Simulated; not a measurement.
## SnSe single point

input.yaml

```yaml
crystal:
  lattice:
    - [0.0, 3.062455, 3.062455]
    - [3.062455, 0.0, 3.062455]
    - [3.062455, 3.062455, 0.0]
  atoms:
    - { symbol: Se, position: [0.5, 0.5, 0.5] }
    - { symbol: Sn, position: [0.0, 0.0, 0.0] }
  symmetry: { tolerance: 0.0003 }
kpoints:
  mp_grid: { grid: [10, 10, 10], shift: [0, 0, 0] }
  band_path:
    path:
      - [0.0, 0.0, 0.0]
      - [0.5, 0.0, 0.5]
      - [0.625, 0.25, 0.625]
      - [0.375, 0.375, 0.75]
      - [0.0, 0.0, 0.0]
      - [0.5, 0.5, 0.5]
      - [0.5, 0.25, 0.75]
      - [0.5, 0.0, 0.5]
    npoints: 8
magnetization:
  spin_polarized: false
scf:
  occupations: { method: fermi_dirac }
  lower_state_search: "off"
  max_iter: 200
hamiltonian:
  pseudopotentials: { kind: paw }
  xc: pbe
basis:
  ecutwfc: 420
  fft_grid_basis: typed
output:
  forces: true
  stress: true
  eigenvalues: true
  bader: true
  populations: true
  elf: true
  write_potential: true
  volumetric_format: npy
  dos:
    e_range: [-12, 8]
    de: 0.05
    projected: { site_lists: { Se: [Se], Sn: [Sn] } }
checkpoint:
  read: saved_state
```

The saved state is an earlier solution for the same cell, perhaps on another mesh. 

Excerpt of what it printed:

```
Free energy (F): -11494.1518 eV
Harris-Foulkes:  -11494.1518 eV  (|F-HF|=2.41e-8)
Internal energy: -11494.1489 eV  (E = F + TS)
E sigma→0 (E₀):  -11494.1504 eV
Entropy (-TS):   -0.0029 eV (-1.440 meV/atom)
Fermi energy:    8.5324 eV
--- Per-component energies (eV) ---
  E_band       = -495.4942
  E_kinetic    = 301.9052
  E_local      = -3408.8185  (includes V_loc(G=0)·N_el)
  E_nonlocal   = -628.6143
  E_hartree    = 1782.1422
  E_xc         = -487.0352
  E_vxc        = -194.0488  (∫ρ·V_xc dr)
  E_paw        = -6043.7954  (= ΣΔE_a)
  E_vpaw       = -130.2029  (= ΣTr[D̂ρ^β])
  E_aug_tail   = -0.0007  (compensation charges beyond the density's cutoff)
  E_ewald      = -3009.9322
  E_smearing   = -0.0029  (= −TS)
--- Stress (GPa, compression-positive) ---
       -1.4258       0.0000       0.0000
        0.0000      -1.4258       0.0000
        0.0000       0.0000      -1.4258
  P = ⅓ Tr σ = -1.4258 GPa (-14.258 kbar)
--- Bader charges: 2 sites ---
  site symbol  charge [e]  shift [e]
     0     Se     -0.8689     0.0000
     1     Sn      0.8689     0.0000
```

Origin: a known structure type with other elements, at an estimated volume, so it need not be a known compound.

Cost: the run behind this (2 atoms in its input) took 9.6 s of wall time on one thread (processor not recorded). The program was a development build.
